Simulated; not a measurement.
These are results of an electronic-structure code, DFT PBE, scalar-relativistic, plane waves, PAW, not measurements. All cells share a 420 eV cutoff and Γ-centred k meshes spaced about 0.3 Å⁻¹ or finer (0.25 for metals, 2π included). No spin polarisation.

Temperature and zero-point effects are left out.

Two forms of AlN₂F were relaxed alike.

1.

```xyz
8
Lattice="-2.7428 3.0656 2.4080 2.7428 -3.0656 2.4080 2.7428 3.0656 -2.4080" Properties=species:S:1:pos:R:3 pbc="T T T"
Al    0.0000    0.0000    0.0000
Al    0.0000    3.0656    0.0000
N     1.3714    3.9708    1.2040
N     1.3714    2.1603   -1.2040
N    -1.3714    3.9708    1.2040
N     1.3714   -0.9052    1.2040
F     0.0000    1.5328    1.0016
F     2.7428    1.5328    1.4064
```

2.

```xyz
8
Lattice="3.4348 -2.6747 0.0000 3.4348 2.6747 0.0000 -1.7880 0.0000 5.0211" Properties=species:S:1:pos:R:3 pbc="T T T"
Al    2.0928   -1.2309    4.1344
Al    2.9868    1.2309    1.6238
N     0.4279   -0.8222    3.2374
N    -0.6454   -0.1638    3.1298
N     1.3219    0.8222    0.7268
N     0.2486    0.1638    0.6193
F     2.8825   -0.3451    2.7358
F     3.7765    0.3451    0.2252
```

Task: Which form is favoured at zero pressure, and by what margin per atom?

Result: Cell 1 is lower, by 0.34 eV/atom. Cell 1 has space group Imma (No. 74), 10.1 Å³/atom and no gap on its mesh; cell 2 has space group Cc (No. 9), 11.5 Å³/atom and a gap of 0.54 eV. Cell 1 and cell 2 both hold N–N pairs. The denser one is the lower, and pressure would at first widen the difference. In cell 1, Al is surrounded by 2 F at 1.83 Å and 4 N at 2.04 Å; around N lie 1 N at 1.26 Å and 2 Al at 2.04 Å; around F lie 2 Al at 1.83 Å. In cell 2, around Al lie 2 F at 1.83–1.93 Å and 4 N at 1.93–2.02 Å; around N on its first site lie 1 N at 1.26 Å and 2 Al at 1.93–1.94 Å; F has 2 Al at 1.83–1.93 Å; 1 more site not described. Both come from trial cells of a structure search.

Kohn–Sham gaps at this level usually fall short of measured ones. The zero gap of Imma may come from the functional, which often closes small gaps, or the cell may be a true semimetal. Trial moments fell under 0.15 μB along the way in Imma; another start might hold them. With atoms moved at random, cell 1 came back. Cell 2 had no clear such test and can be a saddle point.

Wall times, where recorded: PBE single point (2 runs, 8 atoms), 27 to 28 s each on one thread; PBE cell relaxation (2 runs, 8 atoms), 53 s to 6 min each on one thread; PBE phonon run, 11 min on 3 threads. They ran on Arm Neoverse V2. Launch command of the longest: `dft run input.yaml --threads 3 --pin off --max-ram 7680MiB --backend cpu --events-out ev --progress --plain --runs-dir out`. This isn't a like-for-like benchmark. The hosts were shared, so the times are rough. The program was a development build.
